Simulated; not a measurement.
An ordered 4-atom cell of RbAgI2 on the rocksalt lattice (R-3m), relaxed with r2SCAN. The symmetry is R-3m (No. 166, trigonal); conventional cell a = 4.671 Å, c = 24.011 Å, 37.81 Å³ an atom. Rb is surrounded by 6 I at 3.61 Å; Ag is surrounded by 6 I at 3.14 Å; I is surrounded by 3 Ag at 3.14 Å and 3 Rb at 3.61 Å.

```xyz
4
Lattice="2.3357 1.3485 8.0037 -2.3357 1.3485 8.0037 0.0000 -2.6970 8.0037" Properties=species:S:1:pos:R:3 pbc="T T T"
Rb    2.3357    1.3485    8.0037
Ag    0.0000    0.0000   12.0055
I     0.0000    0.0000    5.6008
I     0.0000    0.0000   18.4102
```

The questions ask for values computed with a plane-wave code on this geometry. Non-magnetic throughout. Whether this structure exists isn't addressed.

**Question.** Is there a gap with PBE, and of what kind?

**Answer.** With PBE the valence top lies at T and the conduction bottom at Γ, 2.18 eV higher; the smallest vertical gap, at Γ, is 2.30 eV.

**Question.** What does PBE+SOC give for the gap (6×6×6 mesh)?

**Answer.** The PBE+SOC gap is indirect, 1.95 eV (T to Γ), below the direct gap of 2.08 eV at Γ. The gap differs by -0.23 eV from PBE's.

**Question.** Estimate the gap with HSE06 on 4×4×4.

**Answer.** HSE06 gives an indirect gap of 3.34 eV, from T to Γ; the least direct gap is 3.46 eV at Γ. The gap differs by +1.16 eV from PBE's.

Only the levels marked +SOC include spin-orbit coupling.

Run times: 5 timed runs behind this (inputs of 4 atoms) took 11 s to 3.4 min of wall time each (median 60 s), on 2 threads of Arm Neoverse V1. Among them: PBE band structure, 11 s; PBE relaxation, 30 s; r2SCAN relaxation, 63 s; HSE06 single point, 3.4 min. The times give a sense of scale, and aren't a controlled comparison. The hosts were shared, so the times are rough. The program was a development build.
